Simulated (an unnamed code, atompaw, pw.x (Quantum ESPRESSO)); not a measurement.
# From atom to crystal: PAW (atompaw) potential for hydrogen (H)

H, PAW, made with atompaw 4.2.0.5 (PBE, scalar-relativistic). Core none, reference 1s1. Waves: 1s (bound): rc 1.50 bohr; 1s channel at 0.3 Ry: rc 1.50 bohr; 2p channel at 0.2 Ry: rc 1.50 bohr. Local part: troulliermartins scheme with l = 2 at 0 Ry, radius 1.30 bohr. Core correction: none. Augmentation charge: besselshape compensation charge, radius 1.30 bohr; PAW radius 1.50 bohr; waves and projectors: custom polynom2 7 10 vanderbiltortho.

Crystal test: fcc H in pw.x 7.5, no spin, 18³ k-points, Fermi–Dirac smearing 0.01 Ry, cutoffs 40/400 Ry. The reference is all-electron LAPW (unnamed code) with the same functional, mesh and smearing; V0 and B0 come from Birch–Murnaghan fits to the pressures at five volumes. Errors are pseudo minus all-electron; Δ is the rms difference of the E(V) curves that follow from these fits, minima aligned, over ±6 % about the mean V0. Mesh and smearing are coarse, so the numbers serve the comparison and aren't converged zero-temperature values; the lattice is a test structure that the element need not adopt.

All-electron: a0 = 2.282 Å (V0 = 2.97 Å³/atom), B0 = 107.9 GPa.

**Question.** How far does the potential miss the all-electron equation of state?

**Answer.** mean pressure error (GPa): +1.09; a0 (Å): 2.289; a0 error (%): +0.33; B0 error (%): -0.7; Δ (meV/atom): 0.7.

```
V (Å³/atom)  P all-electron (GPa)  P pseudo (GPa)
      2.826                  5.78            7.02
      2.901                  2.63            3.79
      2.975                 -0.20            0.89
      3.049                 -2.74           -1.72
      3.124                 -5.03           -4.07
```

**Question.** At the middle volume, how do free energy and pressure move when the wave cutoff is lowered (ecutrho held at 400 Ry)?

**Answer.**

```
cutoff (Ry)  shift of F (meV/atom)  shift of P (GPa)
         18                   +2.3             -0.67
         24                   +0.4             -0.09
         32                   +0.1             -0.01
```

The run at the middle volume (195 k-points, 5 iterations) took about 3 s on one core of a shared host (Intel(R) Xeon(R) Platinum 8488C, 96 threads, 372 GiB, load 70).
